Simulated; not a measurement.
This is a field-response calculation (clamped ions) with the program on ZnSnN₂, ordered on the rocksalt lattice (Pmmn) with 8 atoms a cell; the level of theory is r2SCAN. Cell and atoms come from a relaxation with r2SCAN.

Input (YAML):
```yaml
crystal:
  lattice:
    - [3.2102348802, 0.0, 0.0]
    - [0.0, 4.2915871166, 0.0]
    - [0.0, 0.0, 6.5800481296]
  atoms:
    - { symbol: Zn, position: [0.0, 0.0, 0.9006279581] }
    - { symbol: "N", position: [0.0, 0.5, 0.8658461588] }
    - { symbol: Zn, position: [0.5, 0.5, 0.0993720419] }
    - { symbol: "N", position: [0.5, 0.0, 0.1341538412] }
    - { symbol: Sn, position: [0.0, 0.0, 0.362476908] }
    - { symbol: "N", position: [0.0, 0.5, 0.4031389688] }
    - { symbol: Sn, position: [0.5, 0.5, 0.637523092] }
    - { symbol: "N", position: [0.5, 0.0, 0.5968610312] }
kpoints:
  mp_grid: { grid: [6, 6, 4] }
hamiltonian:
  xc: r2scan
scf:
  occupations: { method: fixed }
dielectric: {}
```

Wall time 98 s on 1 × NVIDIA H100 80GB HBM3 with 2 threads of AMD EPYC 7R13 Processor (Zen 3), with other jobs on the host, load about 3.6 per core; peak host memory 4.1 GiB.

The output, standing remarks left out:
```
Functional definition: r2SCAN
  parameter k0 = 0.174
  parameter k1 = 0.065
  parameter a1 = 4.9479
  exchange = r2scan_x(k0 = k0, k1 = k1, a1 = a1)
  correlation = r2scan_c
Crystal: 8 atoms, lattice volume = 90.653 Å³
Basis set: ecut = 500 eV, 2307 PW (Γ)
Bands: 44, of which v1, the nominal top of the filled ones, is band 36 counted from 1 (35 counted from 0)
Symmetry: 8 space group operations
k-points: 76 of 144 (irreducible under 1 space group operation, time reversal used)
preconditioner: auto → Resta (q_TF=auto, 2.626 Å⁻¹)  ε∞=4.9  [insulator: Δε(μ)=0.954 eV  ℏωp=33.1 eV]
Free energy (F): -20266.692434 eV
Fermi energy:    12.591488 eV
--- Dielectric response (ions clamped): 3 representative field directions + reference, inside a basis on a mesh of 1120 k-points ---
  ε∞ (high-frequency dielectric tensor):
        8.100596     0.000000     0.000000
        0.000000     7.963148     0.000000
        0.000000     0.000000     8.106175
  Born effective charges Z* (e; rows j = field, columns β = displacement):
    site 0:
         2.42997    0.00000    0.00000
         0.00000    2.55260    0.00000
         0.00000    0.00000    2.75920
    site 1:
        -3.59702    0.00000    0.00000
         0.00000   -3.00312    0.00000
         0.00000    0.00000   -3.49200
    site 2:
         2.42997    0.00000    0.00000
         0.00000    2.55260    0.00000
         0.00000    0.00000    2.75920
    site 3:
        -3.59702    0.00000    0.00000
         0.00000   -3.00312    0.00000
         0.00000    0.00000   -3.49200
    site 4:
         4.53512    0.00000    0.00000
         0.00000    4.36057    0.00000
         0.00000    0.00000    3.98932
    site 5:
        -3.36807    0.00000    0.00000
         0.00000   -3.91005    0.00000
         0.00000    0.00000   -3.25652
    site 6:
         4.53512    0.00000    0.00000
         0.00000    4.36057    0.00000
         0.00000    0.00000    3.98932
    site 7:
        -3.36807    0.00000    0.00000
         0.00000   -3.91005    0.00000
         0.00000    0.00000   -3.25652
  ε∞ is read to err by 4.6e-2, Z* by 2.4e-2 e
```

The electronic dielectric tensor ε∞ is 8.10, 7.96 and 8.11 along x, y and z. Born charges, averaged over directions: Zn +2.58, N -3.51 to -3.36, Sn +4.30 e. The program notes that the ground state's band table doesn't vouch for all the bands that the response reads.

No spin polarisation. The prototype was imposed, so other structures may be more stable.
